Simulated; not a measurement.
# BaGaGeH: reading a single point

```xyz
4
Lattice="4.3094 0.0000 0.0000 -2.1547 3.7320 0.0000 0.0000 0.0000 5.2799" Properties=species:S:1:pos:R:3 pbc="T T T"
Ba    0.0000    0.0000    0.0000
H     2.1549    1.2439    4.6247
Ge   -0.0002    2.4881    2.4050
Ga    2.1549    1.2439    2.8633
```

Level: PBEsol, no spin polarisation; 420 eV; 7×7×5 Γ-centred mesh; fermi-dirac occupations (width 0.0231 eV); the program, fixed geometry.

Stress: The pressure is -1.4 GPa (compression positive), so with the atoms held at these fractions the cell would first shrink. The principal stresses -2.4, -1.0, -1.0 GPa differ, so its shape would change too.
Formation energy: -0.56 eV an atom against the elements' usual phases (free molecules for gases, crystals otherwise, with no correction for O₂ or N₂), so it is bound against them; other compounds may still compete. Relaxing would lower it.
Electronic structure: The gap is 0.32 eV, direct at the points sampled. A semilocal functional usually gives too small a gap.
Charges: Bader charges in e: Ba +1.21, Ga +0.21, Ge -0.88, H -0.54. In the mean Ba gives up most and Ge takes most.
Forces: The largest is on Ga4: 0.18 eV/Å, components (0.00, 0.00, 0.18). It makes 0° with the line to a nearest neighbour, H2 at 1.76 Å, pointing towards it.
Contacts: H–Ga at 1.76 Å: least valence density 0.52 e/Å³ and ELF 0.52 there. Ge–Ga at 2.53 Å: least valence density 0.39 e/Å³ and ELF 0.61 there. Ba–H at 2.57 Å: least valence density 0.17 e/Å³ and ELF 0.18 there, a closed-shell (ionic or weak) contact. These are pseudo-fields; inside the PAW spheres they differ from the all-electron ones.

Origin: a known structure type with other elements, at an estimated volume, so it need not be a known compound. Caveats: the mesh misses a band edge that the path finds.

Cost: the run behind this (4 atoms in its input) took 50 s of wall time on one thread (processor not recorded). The program was a development build.
